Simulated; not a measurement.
## CsI (zincblende) under strain

CsI built on the zincblende prototype, relaxed with r2SCAN in a plane-wave code. Space group F-43m (No. 216), cubic; conventional cell a = 8.742 Å, 83.51 Å³ an atom. Around Cs lie 4 I at 3.79 Å; around I lie 4 Cs at 3.79 Å.

The axes x, y and z are those of this cell:
```xyz
2
Lattice="0.0000 4.3710 4.3710 4.3710 0.0000 4.3710 4.3710 4.3710 0.0000" Properties=species:S:1:pos:R:3 pbc="T T T"
Cs    0.0000    0.0000    0.0000
I     2.1855    2.1855    2.1855
```

Unstrained: The PBE gap is indirect, 3.718 eV (W to Γ), below the direct gap of 3.846 eV at Γ. The r2SCAN gap is indirect, 4.286 eV (W to Γ), below the direct gap of 4.411 eV at Γ. The HSE06 gap is indirect, 4.636 eV (W to Γ), below the direct gap of 4.766 eV at Γ. Meshes: PBE 6×6×6, r2SCAN 6×6×6, HSE06 4×4×4. Strains are changes of length per length. After each strain the atoms were relaxed again with r2SCAN within the symmetry that the strain leaves, so tilts or polar shifts that break it weren't tested; points keep the names that they have in the unstrained zone. Note: simulated data, non-magnetic, for a generated structure that need not be the stable one.

Changes of the least gap in eV (an overlap counts as a negative gap):
```json
{"strain": "biaxial -0.5 % in x and y, z held", "volume change (%)": "-1.0", "space group": "I-4m2", "PBE": "–", "r2SCAN": "–", "HSE06": "+0.011", "energy rise, r2SCAN (meV/atom)": "–"}
{"strain": "uniaxial +3.17 % along [111]", "volume change (%)": "+3.2", "space group": "R3m", "PBE": "-0.043", "r2SCAN": "-0.032", "HSE06": "-0.046", "energy rise, r2SCAN (meV/atom)": "2.3"}
{"strain": "epitaxial -3.75 % in the xy plane, free normal strain +6.10 %", "volume change (%)": "-1.7", "space group": "I-4m2", "PBE": "–", "r2SCAN": "–", "HSE06": "-0.018", "energy rise, r2SCAN (meV/atom)": "–"}
```

Biaxial -0.5 % in x and y, z held. HSE06: the gap goes from 4.636 to 4.647 eV (+0.011 eV).

Uniaxial +3.17 % along [111], other directions held. HSE06: the gap goes from 4.636 to 4.590 eV (-0.046 eV); the edges move from W → Γ to X → Γ. Stress change with r2SCAN, compression positive: xx -0.17, yy -0.17, zz -0.17, xy -0.03, xz -0.03, yz -0.03 GPa.

Epitaxial -3.75 % in the xy plane, free normal strain +6.10 %. HSE06: the gap goes from 4.636 to 4.618 eV (-0.018 eV); the edges move from W → Γ to X → Γ.

Spin-orbit coupling is left out, which matters wherever the heavy atoms make up the band edges.

The meshes of the hybrids are coarse, so their gaps aren't converged to the digits shown.

Wall-clock times with 2 atoms in the input: PBE single point (2 runs), 3.3 to 8.9 s each; r2SCAN single point (2 runs), 7.3 to 18 s each; HSE06 single point (4 runs), 55 s to 5 min each. They ran on 2 to 4 threads (processor not recorded). Each time covers all that its run computed. The program was a development build.
